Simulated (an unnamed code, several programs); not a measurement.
CdSiN2 as one 4-atom ordering (R3m) on the zincblende lattice, relaxed with PBE in the unnamed code (plane waves, PAW): it is trigonal, R3m (No. 160); conventional cell a = 3.164 Å, c = 17.273 Å, 12.48 Å³ an atom. Cd is surrounded by 4 N at 2.17–2.32 Å; Si is surrounded by 4 N at 1.64–1.94 Å; N is surrounded by 1 Si at 1.64 Å and 3 Cd at 2.17 Å; N is surrounded by 3 Si at 1.94 Å and 1 Cd at 2.32 Å. The cell was then scaled with its shape and fractional coordinates held, which makes it stiffer than a relaxed compression. Computed, not measured; no magnetism was allowed, and whether the structure is a known phase isn't checked.

```csv
V (Å³/atom),E (meV/atom)
11.730,25.11
12.479,0.00
12.853,5.45
13.228,20.49
```

Task: Pass a cubic E = c₀ + c₁u + c₂u² + c₃u³, with u = V − 12.572 Å³, through these points.

Result: c₀ = 0.36, c₁ = +7.596, c₂ = 39.014, c₃ = -5.8328 (meV and Å³).

Task: Where is the minimum, and what bulk modulus follows?

Result: dE/du = 0 at u = -0.095, so V₀ = 12.48 Å³. B = V₀ d²E/dV² = 12.48 × (2c₂ + 6c₃u) = 12.48 × 81.364 = 1015 meV/Å³, and 1 meV/Å³ is 0.16022 GPa: 163 GPa. A third-order Birch-Murnaghan fit to all five points gives 12.48 Å³ and 161 GPa.

Task: Predict the energy and the pressure at the withheld volume, 12.105 Å³.

Result: With u = -0.467: E ≈ 5.92 meV and P = −dE/dV ≈ +5.23 GPa. The run gives 5.94 meV and, from its stress, +5.24 GPa.

Cost: 5 of the runs behind this (PBE single point; inputs of 4 atoms) took 3 to 3.3 s of wall time each (median 3 s), on 2 threads of Arm Neoverse V1. Launch command: `dft run input.yaml --threads 2 --pin off --max-ram 2764MiB --backend cpu --events-out ev --progress --plain --runs-dir out`. The hosts were shared with other jobs. The unnamed code was a development build.
